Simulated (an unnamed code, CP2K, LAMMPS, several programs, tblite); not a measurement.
Energy against volume for CdHgS2 as one 4-atom ordering (R3m) on the zincblende lattice, at fixed shape and fractional coordinates, computed by several methods (PBE and r2SCAN, where shown, with plane waves in the unnamed code); the cell shown is that of r2SCAN. With free coordinates or axes held, a curve is too stiff, and on another method's shape its minimum isn't the method's own volume. The symmetry is R3m (No. 160, trigonal); conventional cell a = 4.179 Å, c = 20.408 Å, 25.72 Å³ an atom. Cd has 4 S at 2.55 Å; Hg has 4 S at 2.57 Å; S has 3 Cd at 2.55 Å and 1 Hg at 2.57 Å; S has 1 Cd at 2.55 Å and 3 Hg at 2.57 Å. The calculation is spin-unpolarised, and the structure need not be a phase that has been made. Energies count from each curve's lowest point; fits are third-order Birch-Murnaghan.

```cif
data_structure
_symmetry_space_group_name_H-M 'R3m:H'
_symmetry_Int_Tables_number 160
_cell_length_a 4.1786
_cell_length_b 4.1786
_cell_length_c 20.4077
_cell_angle_alpha 90.000
_cell_angle_beta 90.000
_cell_angle_gamma 120.000
_cell_volume 308.59
loop_
_atom_site_label
_atom_site_type_symbol
_atom_site_symmetry_multiplicity
_atom_site_Wyckoff_symbol
_atom_site_fract_x
_atom_site_fract_y
_atom_site_fract_z
_atom_site_occupancy
Cd1 Cd 3 a 0.00000 0.00000 0.00065 1
Hg1 Hg 3 a 0.33333 0.66667 0.16636 1
S1 S 3 a 0.33333 0.66667 0.04059 1
S2 S 3 a 0.66667 0.33333 0.20907 1
```

PBE/SZV (CP2K), on the shape of the cell shown:
```
V (Å³/atom)  E (meV/atom)
     22.630        124.07
     24.173         31.13
     25.716          0.00
     27.259         13.08
     28.802         58.19
```
This method gives a far smaller gap than DFT in a full basis, or none.
V₀ = 25.95 Å³ an atom and B₀ = 73 GPa.

light PBE (260 eV and a coarse mesh), on the shape of the cell shown:
```csv
V (Å³/atom),E (meV/atom)
23.659,70.50
24.688,19.70
25.716,17.52
26.745,0.00
27.773,7.01
28.802,20.61
```
The points scatter about the fit by more than 0.3 meV an atom, since at so low a cutoff the number of plane waves jumps with the volume, so no fit is quoted.

Problem. PBE/DZVP (CP2K), on the shape of the cell shown, gives
```
V (Å³/atom)  E (meV/atom)
     22.630        145.57
     24.173         51.74
     25.716          7.82
     27.259          0.00
     28.802         18.19
```
What equilibrium volume and bulk modulus follow?

Solution. V₀ = 26.88 Å³ an atom and B₀ = 51 GPa.

Problem. CdTeZnSeHgS0.sw (LAMMPS), on the shape of its own relaxed cell, gives

| V (Å³/atom) | E (meV/atom) |
| --- | --- |
| 23.485 | 19.76 |
| 24.235 | 4.74 |
| 24.984 | 0.00 |
| 25.734 | 4.38 |
| 26.484 | 16.84 |

What equilibrium volume and bulk modulus follow?

Solution. V₀ = 24.98 Å³ an atom and B₀ = 65 GPa.

Problem. GFN1-xTB (tblite), on the shape of the cell shown, as a cluster of 108 atoms at the zone centre, gives
```csv
V (Å³/atom),E (meV/atom)
22.630,59.85
24.173,11.50
25.716,0.00
27.259,15.41
28.802,50.89
```
This method gives a far smaller gap than DFT in a full basis, or none.
What equilibrium volume and bulk modulus follow?

Solution. V₀ = 25.53 Å³ an atom and B₀ = 48 GPa.

Spin-orbit coupling is left out; in compounds of Pb, Bi, Tl or Hg it can lower a gap by up to about 1 eV, split its edges or invert the bands.

Wall-clock times: PBE single point in the unnamed code (6 runs, 4 atoms), 0.94 to 1.4 s each on 2 threads. They ran on Arm Neoverse V2. The times give a sense of scale. The hosts were shared, and the unnamed code was a development build.
